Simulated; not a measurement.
# What DFT gives for SrHfN₂

```yaml
crystal:
  lattice:
    - [1.74122, 3.01588, 0.00000]
    - [-1.74122, 3.01588, 0.00000]
    - [-1.74122, 1.00529, 5.75567]
  atoms:
    - { symbol: N, position: [0.23610, 0.52780, 0.70830] }
    - { symbol: N, position: [0.76390, 0.47220, 0.29170] }
    - { symbol: Hf, position: [0.50000, 0.00000, 0.50000] }
    - { symbol: Sr, position: [0.00000, 0.00000, 0.00000] }
```

The numbers come from plane-wave PAW DFT: a composed functional ({exchange: hjs_pbesol, correlation: pbesol, exx: {coeff: 0.25, omega: 0.282}}), no spin polarisation, 420 eV, 6×6×6 Γ-centred k points, fermi-dirac occupations (width 0.1 eV). Nothing was relaxed.

Task: Is there a gap, and of what kind?

Result: The gap is 1.07 eV, indirect (the least direct gap found is 1.60 eV).

Task: Which element gives electrons and which takes them?

Result: Bader charges in e: Sr +1.41, Hf +2.38, N -1.90. In the mean Hf gives up most and N takes most.

Task: Which atom feels the largest force, and which way?

Result: The largest is on N2 (and as large on other atoms): 1.17 eV/Å, components (0.00, 0.00, 1.17). It makes 59° with the line to a nearest neighbour, Hf3 at 2.34 Å.

Task: What do density and ELF say about some of the short contacts?

Result: N–Hf at 2.34 Å: least valence density 0.46 e/Å³ and ELF 0.28 there. N–Sr at 2.62 Å: least valence density 0.24 e/Å³ and ELF 0.10 there, a closed-shell (ionic or weak) contact. These are pseudo-fields; inside the PAW spheres they differ from the all-electron ones.

Origin: a known structure type with other elements, at an estimated volume, so it need not be a known compound. Caveats: the exchange threshold is loose for a stress; the SCF threshold is loose for a stress.

Cost: 2.8 min on 2 threads of Intel(R) Xeon(R) Platinum 8488C (Sapphire Rapids) (shared host), peak memory 2.7 GiB (start from the program's own first density). The time holds forces, stress, Bader, DOS, bands, ELF.
